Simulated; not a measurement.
# CdO: energy and pressure over a range of volumes, part 2 of 2

How stiff is CdO, and at what volume does the pressure vanish? The cell is scaled evenly, atoms carried along, and solved with LAPW, PAW and all-electron datasets made for the crystal.

DFT PBE; a cell built from a prototype (CsCl type), not taken from measurement. «Crystal datasets» are all-electron PAW datasets made for this crystal.

### Step 7. Volume × 1.02, LAPW

Contents of input.yaml:

```yaml
crystal:
  lattice:
    - [2.9519551813, 0.0, 0.0]
    - [0.0, 2.9519551813, 0.0]
    - [0.0, 0.0, 2.9519551813]
  atoms:
    - { symbol: Cd, position: [0.0, 0.0, 0.0] }
    - { symbol: O, position: [0.5, 0.5, 0.5] }
kpoints:
  mp_grid: { grid: [13, 13, 13] }
scf:
  occupations: { method: fermi_dirac, width: 0.03 }
hamiltonian:
  xc: pbe
  pseudopotentials: { kind: all_electron, lapw: { basis_error: 0.00025 } }
output:
  forces: true
  stress: true
  eigenvalues: true
```

Started as:

```bash
$ dft run input.yaml --threads 1 --pin off --max-ram 2048MiB --backend cpu --events-out ev --progress --plain --runs-dir out
```

Log, cut to the lines that bear on the results:

```text
LAPW: plane waves up to 8.804 Å⁻¹, error target 2.5e-4 eV per atom; small_component_spin mean_spin; O in spheres of 1.151 Å, 6 of its electrons in bands, Dirac shells []; Cd in spheres of 1.406 Å, 20 of its electrons in bands, Dirac shells []
[...]
Pseudopotentials: kind: all_electron
Pseudopotential: Cd, LAPW, valence charge 20, Koelling and Harmon's equation, gaussian nucleus
Pseudopotential: O, LAPW, valence charge 6, Koelling and Harmon's equation, gaussian nucleus
Functional definition: PBE
[...]
Crystal: 2 atoms, lattice volume = 25.723 Å³
Basis set: ecut = 295.3038548520183 eV, 305 PW (Γ), exchange–correlation at level 2
Bands: 17, of which v1, the nominal top of the filled ones, is band 13 counted from 1 (12 counted from 0)
Symmetry: 48 space group operations
Space group: Pm-3m (ITA 221), of the structure as read, at distance tolerance 3.0e-5 Å
k-points: 84 of 2197
[...]
SCF iter   8: F=-154282.573568 eV  HF=-154282.573568 eV  |F-HF|=2.33e-10  |Δ(HF+E_count)|=   1.86e-9  Δρ=1.04e-6  dr2=1.49e-10  ethr=2.33e-10  ⟨swp⟩=2.0  Hψ=4035  notcnv=0
[...]
SCF converged after 8 iterations
Free energy (F): -154282.573568 eV
[...]
E sigma→0 (E₀):  -154282.573189 eV
Entropy (-TS):   -0.000758 eV (-0.379 meV/atom)
Fermi energy:    13.972480 eV
[...]
--- Forces (eV/Å), atoms counted from 1 ---
  atom   1  Cd     0.00000000     0.00000000     0.00000000
  atom   2  O     -0.00000000     0.00000000     0.00000000
[...]
--- Stress (GPa, compression-positive) ---
       -2.459636       0.000000      -0.000000
        0.000000      -2.459636       0.000000
       -0.000000       0.000000      -2.459636
  P = ⅓ Tr σ = -2.4596 GPa (-24.596 kbar)
--- Band table (eV; the first three rows and the last of 84) ---
  k-point 0: bands = ["-87.2845", "-48.3466", "-48.3466", "-48.3466", "-3.0943", "5.7933", "5.7933", "7.2656", "7.2656", "7.2656", "12.3124", "12.9575", "12.9575", "12.9575", "27.9152", "27.9152", "29.4334"]
[...]
```

It took 12 s on 1 thread of Arm Neoverse V2, shared host; peak memory 0.41 GiB.

In short: pressure -2.46 GPa; no gap.

### Step 8. Volume × 1.02, PAW

input.yaml: that of step 7 with these lines changed.

```diff
@@ -14,3 +14,3 @@
   xc: pbe
-  pseudopotentials: { kind: all_electron, lapw: { basis_error: 0.00025 } }
+  pseudopotentials: { kind: paw }
 output:
@@ -19 +19,6 @@
   eigenvalues: true
+  efg: { contact_densities: true }
+  write_density: true
+  write_potential: true
+  elf: true
+  volumetric_format: npy
```

Started as:

```bash
$ dft run input.yaml --threads 1 --pin off --max-ram 2048MiB --backend cpu --events-out ev --progress --plain --runs-dir out
```

Log, cut to the lines that bear on the results:

```text
Cd: output.efg is read without spin–orbit coupling, which moves field gradients at and beside such atoms by some per cent and up to a factor of two; PAW files take it under magnetization.noncollinear and magnetization.spin_orbit
[...]
[... 4 set-up lines as earlier in the session ...]
[...]
Crystal: 2 atoms, lattice volume = 25.723 Å³
Basis set: ecut = 420 eV, 485 PW (Γ), exchange–correlation on 40×40×40 points (8 copies of the dense FFT grid, shifted against one another)
Bands: 17, of which v1, the nominal top of the filled ones, is band 13 counted from 1 (12 counted from 0)
[... 2 set-up lines as earlier in the session ...]
k-points: 84 of 2197
[...]
  atom   1  Cd    -0.00000000     0.00000000     0.00000000
  atom   2  O      0.00000000    -0.00000000    -0.00000000
[...]
--- Stress (GPa, compression-positive) ---
       -2.437155       0.000000       0.000000
        0.000000      -2.437155       0.000000
        0.000000       0.000000      -2.437155
  P = ⅓ Tr σ = -2.4372 GPa (-24.372 kbar)
--- PAW observables at the nuclei: V_zz in 10²¹ V/m², potentials from the cell's mean, atoms counted from 1 ---
  atom   1  Cd V_zz =    -0.000000   η = 0.0000   by run symmetry: forbidden
            electrostatic potential = -7710.388576 V   contact ρ = 1035869.344153 e/Å³
  atom   2  O  V_zz =    +0.000000   η = 0.0000   by run symmetry: forbidden
            electrostatic potential = -629.268995 V   contact ρ = 2161.665533 e/Å³
--- Band table (eV; the first three rows and the last of 84) ---
  k-point 0: bands = ["-88.2619", "-49.3253", "-49.3253", "-49.3253", "-4.0822", "4.8098", "4.8098", "6.2832", "6.2832", "6.2832", "11.3250", "11.9710", "11.9710", "11.9710", "26.9365", "26.9365", "28.4302"]
[...]
```

It took 2.9 s on 1 thread of Arm Neoverse V2, shared host; peak memory 0.34 GiB.

In short: pressure -2.44 GPa; no gap.

### Step 9. Volume × 1.04, LAPW

Contents of input.yaml:

```yaml
crystal:
  lattice:
    - [2.9711242586, 0.0, 0.0]
    - [0.0, 2.9711242586, 0.0]
    - [0.0, 0.0, 2.9711242586]
  atoms:
    - { symbol: Cd, position: [0.0, 0.0, 0.0] }
    - { symbol: O, position: [0.5, 0.5, 0.5] }
kpoints:
  mp_grid: { grid: [13, 13, 13] }
scf:
  occupations: { method: fermi_dirac, width: 0.03 }
hamiltonian:
  xc: pbe
  pseudopotentials: { kind: all_electron, lapw: { basis_error: 0.00025 } }
output:
  forces: true
  stress: true
  eigenvalues: true
```

Started as:

```bash
$ dft run input.yaml --threads 1 --pin off --max-ram 2048MiB --backend cpu --events-out ev --progress --plain --runs-dir out
```

Log, cut to the lines that bear on the results:

```text
LAPW: plane waves up to 8.746 Å⁻¹, error target 2.5e-4 eV per atom; small_component_spin mean_spin; O in spheres of 1.159 Å, 6 of its electrons in bands, Dirac shells []; Cd in spheres of 1.414 Å, 20 of its electrons in bands, Dirac shells []
[...]
[... 4 set-up lines as earlier in the session ...]
[...]
Crystal: 2 atoms, lattice volume = 26.228 Å³
Basis set: ecut = 291.40617245288877 eV, 305 PW (Γ), exchange–correlation at level 2
Bands: 17, of which v1, the nominal top of the filled ones, is band 13 counted from 1 (12 counted from 0)
[... 2 set-up lines as earlier in the session ...]
k-points: 84 of 2197
[...]
SCF iter   8: F=-154282.562366 eV  HF=-154282.562366 eV  |F-HF|=2.91e-10  |Δ(HF+E_count)|=   2.56e-8  Δρ=1.07e-6  dr2=2.26e-10  ethr=3.99e-10  ⟨swp⟩=2.0  Hψ=4035  notcnv=0
[...]
SCF converged after 8 iterations
Free energy (F): -154282.562366 eV
[...]
E sigma→0 (E₀):  -154282.561939 eV
Entropy (-TS):   -0.000852 eV (-0.426 meV/atom)
Fermi energy:    13.586860 eV
[...]
--- Forces (eV/Å), atoms counted from 1 ---
  atom   1  Cd    -0.00000000    -0.00000000     0.00000000
  atom   2  O      0.00000000     0.00000000     0.00000000
[...]
--- Stress (GPa, compression-positive) ---
       -4.613961       0.000000       0.000000
        0.000000      -4.613961       0.000000
        0.000000       0.000000      -4.613961
  P = ⅓ Tr σ = -4.6140 GPa (-46.140 kbar)
--- Band table (eV; the first three rows and the last of 84) ---
  k-point 0: bands = ["-87.6715", "-48.7340", "-48.7340", "-48.7340", "-3.3681", "5.4550", "5.4550", "6.8669", "6.8669", "6.8669", "11.8720", "12.6131", "12.6131", "12.6131", "27.4086", "27.4086", "28.8199"]
[...]
```

Wall time 13 s (1 thread of Arm Neoverse V2, shared host); peak memory 0.4 GiB.

Read from it: pressure -4.61 GPa; no gap.

### Step 10. Volume × 1.04, PAW

input.yaml: that of step 9 with these lines changed.

```diff
@@ -14,3 +14,3 @@
   xc: pbe
-  pseudopotentials: { kind: all_electron, lapw: { basis_error: 0.00025 } }
+  pseudopotentials: { kind: paw }
 output:
@@ -19 +19,2 @@
   eigenvalues: true
+  efg: { contact_densities: true }
```

Started as:

```bash
$ dft run input.yaml --threads 1 --pin off --max-ram 2048MiB --backend cpu --events-out ev --progress --plain --runs-dir out
```

Log, cut to the lines that bear on the results:

```text
Cd: output.efg is read without spin–orbit coupling, which moves field gradients at and beside such atoms by some per cent and up to a factor of two; PAW files take it under magnetization.noncollinear and magnetization.spin_orbit
[...]
[... 4 set-up lines as earlier in the session ...]
[...]
Crystal: 2 atoms, lattice volume = 26.228 Å³
Basis set: ecut = 420 eV, 485 PW (Γ), exchange–correlation on 40×40×40 points (8 copies of the dense FFT grid, shifted against one another)
Bands: 17, of which v1, the nominal top of the filled ones, is band 13 counted from 1 (12 counted from 0)
[... 2 set-up lines as earlier in the session ...]
k-points: 84 of 2197
[...]
  atom   1  Cd    -0.00000000     0.00000000    -0.00000000
  atom   2  O      0.00000000    -0.00000000     0.00000000
[...]
--- Stress (GPa, compression-positive) ---
       -4.591492      -0.000000       0.000000
        0.000000      -4.591492       0.000000
        0.000000       0.000000      -4.591492
  P = ⅓ Tr σ = -4.5915 GPa (-45.915 kbar)
--- PAW observables at the nuclei: V_zz in 10²¹ V/m², potentials from the cell's mean, atoms counted from 1 ---
  atom   1  Cd V_zz =    +0.000000   η = 0.0000   by run symmetry: forbidden
            electrostatic potential = -7709.985180 V   contact ρ = 1035869.269264 e/Å³
  atom   2  O  V_zz =    -0.000000   η = 0.0000   by run symmetry: forbidden
            electrostatic potential = -628.880231 V   contact ρ = 2161.773108 e/Å³
--- Band table (eV; the first three rows and the last of 84) ---
  k-point 0: bands = ["-88.6304", "-49.6941", "-49.6941", "-49.6941", "-4.3372", "4.4902", "4.4902", "5.9032", "5.9032", "5.9032", "10.9036", "11.6458", "11.6458", "11.6458", "26.4486", "26.4486", "27.8362"]
[...]
```

It took 2.5 s on 1 thread of Arm Neoverse V2, shared host; peak memory 0.33 GiB.

This run gives: pressure -4.59 GPa; no gap.

### Step 11. Volume × 1.04, crystal datasets

input.yaml: that of step 10 with these lines changed.

```diff
@@ -14,3 +14,3 @@
   xc: pbe
-  pseudopotentials: { kind: paw }
+  pseudopotentials: { kind: all_electron, datasets: crystal }
 output:
```

Started as:

```bash
$ dft run input.yaml --threads 1 --pin off --max-ram 2048MiB --backend cpu --events-out ev --progress --plain --runs-dir out
```

Log, cut to the lines that bear on the results:

```text
[...]
Cd: output.efg is read without spin–orbit coupling, which moves field gradients at and beside such atoms by some per cent and up to a factor of two; PAW files take it under magnetization.noncollinear and magnetization.spin_orbit
[...]
[... 1 set-up line as earlier in the session ...]
Pseudopotential: Cd, paw, valence charge 20, recommended cutoff 300 eV (normal), Koelling and Harmon's equation, gaussian nucleus
Pseudopotential: O, paw, valence charge 6, recommended cutoff 300 eV (normal), Koelling and Harmon's equation, gaussian nucleus
[... 1 set-up line as earlier in the session ...]
[...]
Crystal: 2 atoms, lattice volume = 26.228 Å³
Basis set: ecut = 300 eV, 305 PW (Γ), exchange–correlation on 36×36×36 points (8 copies of the dense FFT grid, shifted against one another)
Bands: 13, of which v1, the nominal top of the filled ones, is band 9 counted from 1 (8 counted from 0)
[... 1 set-up line as earlier in the session ...]
[...]
  atom   1  Cd    -0.00000000     0.00000000    -0.00000000
  atom   2  O      0.00000000    -0.00000000    -0.00000000
[...]
--- Stress (GPa, compression-positive) ---
       -4.610784      -0.000000       0.000000
       -0.000000      -4.610784       0.000000
        0.000000       0.000000      -4.610784
  P = ⅓ Tr σ = -4.6108 GPa (-46.108 kbar)
  It holds what live shells' own plane waves past their cutoff add
--- PAW observables at the nuclei: V_zz in 10²¹ V/m², potentials from the cell's mean, atoms counted from 1 ---
  atom   1  Cd V_zz =    -0.000000   η = 0.0000   by run symmetry: forbidden
            electrostatic potential = -7709.866225 V   contact ρ = 1035849.805536 e/Å³
  atom   2  O  V_zz =    -0.000000   η = 0.0000   by run symmetry: forbidden
            electrostatic potential = -628.931519 V   contact ρ = 2162.304453 e/Å³
--- Band table (eV; the first three rows and the last of 84) ---
  k-point 0: bands = ["-3.3682", "5.4551", "5.4551", "6.8669", "6.8669", "6.8669", "11.8720", "12.6130", "12.6130", "12.6130", "27.4086"]
[...]
```

It took 6.8 s on 1 thread of Arm Neoverse V2, shared host; peak memory 0.49 GiB.

In short: pressure -4.61 GPa; no gap.

### Step 12. The equation of state

The rows at scale 1 come from earlier runs of the unscaled cell with the same settings.

| method | volume (Å³/atom) | F above the lowest (meV/atom) | pressure (GPa) |
| --- | --- | --- | --- |
| LAPW | 12.105 | 8.7 | 5.76 |
| LAPW | 12.357 | 2.0 | 2.69 |
| LAPW | 12.610 | 0.0 | -0.03 |
| LAPW | 12.862 | 2.0 | -2.46 |
| LAPW | 13.114 | 7.6 | -4.61 |
| PAW | 12.105 | 8.7 | 5.79 |
| PAW | 12.357 | 2.1 | 2.72 |
| PAW | 12.610 | 0.0 | -0.01 |
| PAW | 12.862 | 2.0 | -2.44 |
| PAW | 13.114 | 7.5 | -4.59 |
| crystal datasets | 12.105 | – | 5.76 |
| crystal datasets | 12.610 | – | -0.03 |
| crystal datasets | 13.114 | – | -4.61 |

### Step 13. What came out

The summary covers parts 1 to 2.

```
                      quantity           value
     equilibrium volume (LAPW)  12.606 Å³/atom
           bulk modulus (LAPW)         129 GPa
its pressure derivative (LAPW)             4.9
      equilibrium volume (PAW)  12.608 Å³/atom
            bulk modulus (PAW)         129 GPa
 its pressure derivative (PAW)             4.9
```

What this shows: A third-order Birch-Murnaghan fit to the LAPW pressures puts zero pressure at 12.61 Å³/atom, less than 0.1 % from the given cell, with a bulk modulus of 129 GPa. PAW's volume lies +0.02 % and its modulus less than 0.1 % from LAPW's. No thermal or zero-point expansion is included.
